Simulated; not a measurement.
# RaF2 (fluorite): zero-pressure volume and bulk modulus with RPBE + D4, part 2 of 2

What volume and stiffness does RPBE + D4 give for RaF2 (fluorite)?

DFT RPBE + D4, scalar-relativistic, plane waves, PAW.

## 8. Volume × 1.04 of the new zero

Contents of input.yaml:

```yaml
crystal:
  lattice:
    - [0.0, 3.2828795001, 3.2828795001]
    - [3.2828795001, 0.0, 3.2828795001]
    - [3.2828795001, 3.2828795001, 0.0]
  atoms:
    - { symbol: Ra, position: [0.0, 0.0, 0.0] }
    - { symbol: F, position: [0.25, 0.25, 0.25] }
    - { symbol: F, position: [0.75, 0.75, 0.75] }
basis:
  ecutwfc: 600
  ecutrho_ratio: 5
kpoints:
  mp_grid: { grid: [6, 6, 6] }
hamiltonian:
  xc: rpbe
  dispersion: d4
scf:
  occupations: { method: gaussian, width: 0.05 }
output:
  forces: true
  stress: true
  eigenvalues: true
```

Launch:

```sh
dft run input.yaml --threads 4 --pin off --max-ram 6144MiB --backend cpu --events-out ev --progress --plain --runs-dir out
```

Log:

```text
Warning: RAYON_NUM_THREADS=4 ignored (pool sized by the plan → 4); use --threads N
Engine: dft, aarch64-unknown-linux-gnu
Pseudopotentials: kind: paw
Pseudopotential: Ra, paw, valence charge 20, recommended cutoff 540 eV (normal), Ra.paw
Pseudopotential: F, paw, valence charge 7, recommended cutoff 420 eV (normal), F.paw
Functional definition: RPBE
  parameter kappa = 0.804
  parameter beta = 0.06672455060314922
  exchange = rpbe_x(kappa = kappa, mu = beta*pi^2/3)
  correlation = pbe_c(beta = beta)
Crystal: 3 atoms, lattice volume = 70.761 Å³
Basis set: ecut = 600 eV, 2397 PW (Γ), exchange–correlation on 90×90×90 points (8 copies of the dense FFT grid, shifted against one another)
Bands: 21, of which v1, the nominal top of the filled ones, is band 17 counted from 1 (16 counted from 0)
Symmetry: 48 space group operations
Space group: Fm-3m (ITA 225), of the structure as read, at distance tolerance 4.1e-5 Å
k-points: 16 of 216
Non-local potential: Ra, projectors of the file, l = 0: 3, l = 1: 3, l = 2: 3, l = 3: 3
Non-local potential: F, projectors of the file, l = 0: 2, l = 1: 2, l = 2: 1
PAW form: soft (Blöchl's): semilocal exchange-correlation on the pseudo side does not see the compensation charge
PAW frozen core: Ra, regenerated for the run's functional, and the local potential with it (the file was generated under x = pbe(κ = 0.804, μ = 0.2195149727645171), c = pbe(β = 0.06672455060314922))
PAW frozen core: F, regenerated for the run's functional, and the local potential with it (the file was generated under x = pbe(κ = 0.804, μ = 0.2195149727645171), c = pbe(β = 0.06672455060314922))
PAW one-centre angular grid: Ra, 590 points (default); XC on 64 Gauss nodes
PAW one-centre angular grid: F, 110 points (default); XC on 64 Gauss nodes
Initial density: superposition of atomic densities (chi_scale 0.1, normalization cell, long waves kept (reshape's long-wave potential 0.00 eV rms))
Initial wavefunctions: pseudopotential atomic-orbital guess
Functional: x = rpbe, c = pbe(β = 0.06672455060314922)
SCF iter   1: F=—  HF=-17010.928564 eV  |F-HF|=—  |Δ(HF+E_count)|=         —  Δρ=2.12e-1  dr2=3.05e1  ethr=3.10e-3  ⟨swp⟩=10.1  Hψ=2301  notcnv=0
preconditioner: auto → none  [insulator: Δε(μ)=2.145 eV  Ē_g=12.526 eV  σ=0.050 eV  W_gap=1.00  n_scr=14 (ndim 8)  ℏωp=20.7 eV  f_vac=0.042  D(μ)=0.00/eV (n_scr^D=0)  ε∞_Penn≈3.7]
SCF iter   2: F=—  HF=-17007.831945 eV  |F-HF|=—  |Δ(HF+E_count)|=    3.10e0  Δρ=1.79e-1  dr2=1.48e1  ethr=3.10e-3  ⟨swp⟩=5.8  Hψ=1108  notcnv=0  defer=1
SCF iter   3: F=—  HF=-17003.278988 eV  |F-HF|=—  |Δ(HF+E_count)|=    4.55e0  Δρ=2.97e-2  dr2=6.01e-1  ethr=3.10e-3  ⟨swp⟩=4.8  Hψ=912  notcnv=0
SCF iter   4: F=—  HF=-17003.278315 eV  |F-HF|=—  |Δ(HF+E_count)|=   6.73e-4  Δρ=1.60e-2  dr2=1.23e-1  ethr=1.77e-3  ⟨swp⟩=3.2  Hψ=744  notcnv=0
SCF iter   5: F=—  HF=-17003.255676 eV  |F-HF|=—  |Δ(HF+E_count)|=   2.26e-2  Δρ=1.32e-3  dr2=1.11e-3  ethr=3.62e-4  ⟨swp⟩=3.2  Hψ=680  notcnv=0
SCF iter   6: F=—  HF=-17003.256414 eV  |F-HF|=—  |Δ(HF+E_count)|=   7.38e-4  Δρ=3.01e-4  dr2=3.17e-5  ethr=3.26e-6  ⟨swp⟩=2.0  Hψ=589  notcnv=0
SCF iter   7: F=—  HF=-17003.256468 eV  |F-HF|=—  |Δ(HF+E_count)|=   5.42e-5  Δρ=7.87e-5  dr2=4.61e-6  ethr=9.32e-8  ⟨swp⟩=2.0  Hψ=524  notcnv=0
SCF iter   8: F=—  HF=-17003.256469 eV  |F-HF|=—  |Δ(HF+E_count)|=   1.10e-6  Δρ=2.50e-5  dr2=4.84e-7  ethr=1.35e-8  ⟨swp⟩=2.0  Hψ=464  notcnv=0
SCF iter   9: F=-17003.256469 eV  HF=-17003.256469 eV  |F-HF|=1.39e-8  |Δ(HF+E_count)|=   6.73e-8  Δρ=4.65e-6  dr2=1.71e-8  ethr=2.94e-10  ⟨swp⟩=8.9  Hψ=1967  notcnv=0
SCF 1 converged in 9 iterations: F = -17003.256469 eV  dr2 = 1.71e-8
SCF converged after 9 iterations
Free energy (F): -17003.256469 eV
Harris-Foulkes:  -17003.256469 eV  (|F-HF|=1.39e-8)
Internal energy: -17003.256469 eV  (E = F + TS)
E sigma→0 (E₀):  -17003.256469 eV
Fermi energy:    7.007080 eV
--- Per-component energies (eV) ---
  E_band       = -628.463903
  E_kinetic    = 739.926221
  E_local      = -4250.696756  (includes V_loc(G=0)·N_el)
  E_nonlocal   = 628.863573
  E_hartree    = 1603.693261
  E_xc         = -762.112227
  E_vxc        = -402.011042  (∫ρ·V_xc dr)
  E_paw        = -11848.826264  (= ΣΔE_a)
  E_vpaw       = -551.928724  (= ΣTr[D̂ρ^β])
  E_aug_tail   = 0.000376  (compensation charges beyond the density's cutoff)
  E_ewald      = -3113.318588
  E_disp       = -0.738906  (pairwise vdW)
  E_core_change = -0.047159  (= ΣΔE_core)
  E_smearing   = -0.000000  (= −TS)
  E_closure    = -0.000000  (closes the sum)
  Σ components = -17003.256469   (vs F -17003.256469, Δ=0.00e0)
--- Forces (eV/Å), atoms counted from 1 ---
  atom   1  Ra    -0.00000000     0.00000000     0.00000000
  atom   2  F     -0.00000000    -0.00000000     0.00000000
  atom   3  F     -0.00000000     0.00000000     0.00000000
  max |Σ_I F_I| component: 1.62e-17 eV/Å
--- Stress (GPa, compression-positive) ---
       -1.609326      -0.000000       0.000000
        0.000000      -1.609326       0.000000
        0.000000       0.000000      -1.609326
  P = ⅓ Tr σ = -1.6093 GPa (-16.093 kbar)
--- Band table (eV; the first three rows and the last of 16) ---
  k-point 0: bands = ["-55.1298", "-55.1298", "-55.1248", "-55.1248", "-55.1248", "-21.1779", "-15.0130", "-14.9351", "-2.7486", "-2.7486", "-2.7486", "2.8790", "2.8790", "2.8790", "3.9316", "3.9316", "3.9316", "10.0125", "13.5804", "13.5804", "15.3282"]
  k-point 1: bands = ["-55.1298", "-55.1298", "-55.1248", "-55.1248", "-55.1248", "-21.1635", "-15.0308", "-14.9495", "-2.8100", "-2.7861", "-2.7861", "2.9650", "2.9650", "3.0949", "3.7694", "3.9153", "3.9153", "10.6161", "13.4946", "13.4946", "14.9714"]
  k-point 2: bands = ["-55.1298", "-55.1298", "-55.1248", "-55.1248", "-55.1248", "-21.1343", "-15.0604", "-14.9849", "-2.9218", "-2.8583", "-2.8583", "3.1223", "3.1223", "3.4819", "3.5619", "3.8981", "3.8981", "11.8482", "13.3969", "13.3969", "14.1047"]
  k-point 15: bands = ["-55.1298", "-55.1298", "-55.1248", "-55.1248", "-55.1248", "-21.0999", "-15.0880", "-15.0324", "-3.1124", "-3.0032", "-2.8040", "2.9101", "3.7000", "3.7448", "3.7492", "3.7957", "3.8188", "11.5145", "13.4688", "14.1885", "14.6017"]
```

Wall time 0.98 s (4 threads of Arm Neoverse V2, shared host); peak memory 0.5 GiB.

Result: volume 23.587 Å³/atom, pressure -1.61 GPa, gap on the mesh 6.01 eV.

## 9. Energy and pressure against volume

Energies have the smearing extrapolated to zero and count from the lowest point.

```
volume (Å³/atom)  energy (meV/atom)  pressure (GPa)
          21.773               5.55            2.03
          22.226               1.34            0.96
          22.680               0.00            0.00
          23.133               1.22           -0.85
          23.587               4.72           -1.61
```

volume (Å³/atom), energy (meV/atom) and a bar:
```
    21.77        5.5 ##############################
    22.23        1.3 #######
    22.68        0.0 
    23.13        1.2 #######
    23.59        4.7 #########################
```

## 10. What came out

The summary covers parts 1 to 2.

| quantity | value |
| --- | --- |
| V0 | 22.682 Å³/atom |
| B0 | 45 GPa |
| gap on the mesh | 6.17 eV |
| dispersion energy | -255 meV/atom |
| time in all | 6.7 s |

What this shows: RPBE + D4 puts the minimum at 22.68 Å³/atom, +5.4 % from the cell given, which stood at 1.9 GPa under PBE, with a bulk modulus of 45 GPa. The PAW datasets were made for PBE. Spin–orbit coupling is left out, though the cell holds Ra; in elements this heavy it can shift levels and gaps by tenths of an eV.
